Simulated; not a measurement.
Calculated ³³S NMR of the central transition for CdS under strain

Cell: a COD entry, relaxed with PBE at fixed cell and then changed (z compressed by 1 %, ions relaxed).

```
CELL_PARAMETERS angstrom
4.15000 0.00000 0.00000
-2.07500 3.59401 0.00000
0.00000 0.00000 6.66963
ATOMIC_POSITIONS crystal
Cd 0.33333 0.66667 0.99774
Cd 0.66667 0.33333 0.49774
S 0.33333 0.66667 0.37726
S 0.66667 0.33333 0.87726
```

Atom numbers follow the list; atoms alike are taken as one site, whose name carries the number of the first.

Level of theory: DFT, PBE, plane waves and PAW, scalar-relativistic, 420 eV cutoff, Γ-centred 12×12×7 k-points, Fermi–Dirac smearing 0.02 eV.

³³S has I = 3/2 and Q = -69.40 mb (Pyykkö 2018); at 14.1 T its Larmor frequency is ν₀ = 46.1 MHz. Only the quadrupole interaction is simulated: positions count from each site's isotropic chemical shift, and J coupling is left out, as are shift anisotropy and dipolar coupling, which fast spinning averages.

Task: Simulate the second-order pattern (fast magic-angle spinning, Gaussian broadening 0.03 kHz) of site S (4 Cd at 2.53 Å).

Result: The calculation gives C_Q = 0.667 MHz and η = 0.00, so ν_Q = 0.334 MHz and the centre of gravity lies at -5.23 ppm (-0.241 kHz).

(offset (kHz), height): (-0.6289, 0), (-0.6141, 1), (-0.5994, 3), (-0.5846, 5), (-0.5698, 5), (-0.5550, 5), (-0.5403, 6), (-0.5255, 6), (-0.5107, 6), (-0.4960, 6), (-0.4812, 6), (-0.4664, 6), (-0.4516, 6), (-0.4369, 7), (-0.4221, 7), (-0.4073, 9), (-0.3925, 27), (-0.3778, 65), (-0.3630, 77), (-0.3482, 62), (-0.3335, 50), (-0.3187, 45), (-0.3039, 42), (-0.2891, 40), (-0.2744, 39), (-0.2596, 39), (-0.2448, 38), (-0.2301, 38), (-0.2153, 39), (-0.2005, 40), (-0.1857, 42), (-0.1710, 44), (-0.1562, 48), (-0.1414, 53), (-0.1267, 62), (-0.1119, 81), (-0.0971, 100), (-0.0823, 71), (-0.0676, 20), (-0.0528, 2)

An axis of threefold or higher order runs through S, so V_zz lies along it and η is zero.

Without spin–orbit coupling (the program notes it for Cd) the gradients can shift by some per cent, and by up to a factor of two, as the program warns.

The relaxation (3 steps) took 23 s of wall time (22 s of CPU time) and 0.57 GiB at its peak, on 1 thread of AMD EPYC 9R14 (Zen 4) (x86_64; 16 cores open to the job, memory cap 3.0 GiB, no GPU), a shared host with a load of 0.2 a core.
